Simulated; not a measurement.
Method: DFT PBE, scalar-relativistic, plane waves, PAW. All cells share a 420 eV cutoff and Γ-centred k meshes spaced at most about 0.3 Å⁻¹ (about 0.25 or finer for metals, 2π included). No spin polarisation.

These are static total energies at zero pressure.

Two relaxed structures of Na₂Hf₂Cd:

A. Space group P6_3/mmc (No. 194), hexagonal, a = 3.219 Å, c = 28.215 Å. Na has 6 Na at 3.22 Å, 3 Cd at 3.40 Å and 3 Hf at 3.55 Å; around Hf lie 3 Hf at 3.01 Å, 6 Hf at 3.22 Å and 3 Na at 3.55 Å; Cd is surrounded by 6 Cd at 3.22 Å and 6 Na at 3.40 Å.

B. Space group Cmmm (No. 65), orthorhombic, a = 4.671 Å, b = 17.858 Å, c = 3.024 Å. Na is surrounded by 4 Na at 3.02–3.03 Å, 4 Hf at 3.47 Å and 1 Cd at 3.50 Å; Hf has 3 Hf at 2.86–3.02 Å, 4 Cd at 3.13 Å and 4 Na at 3.47 Å; around Cd lie 2 Cd at 3.02 Å, 8 Hf at 3.13 Å and 2 Na at 3.50 Å.

**Question.** Which would you expect to be lower, and how large is the difference?

**Answer.** A is lower, by 294 meV/atom. A has space group P6_3/mmc (No. 194), 25.3 Å³/atom and no gap on its mesh; B has space group Cmmm (No. 65), 25.2 Å³/atom and no gap. Counting all near atoms (those within 1.25 times the shortest distance at each site; a plus sign parts nearer from farther groups), A has Na 12, Hf 9+3, Cd 12 and B has Na 4+5, Hf 7+4, Cd 10+2. Even the lower one lies +0.16 eV/atom against the reference forms of the elements (uncorrected), so neither is stable at this level. Both come from invented guesses. The lowest form computed isn't among them: it has space group I4/mmm (No. 139), 25.8 Å³/atom and lies 44 meV/atom below the best shown.

These runs have no spin–orbit coupling, which can matter for Hf. Cells relaxed within their symmetry can be saddle points. Some structure types and database cells were kept out of the candidates from the start, so a known form may be missing.
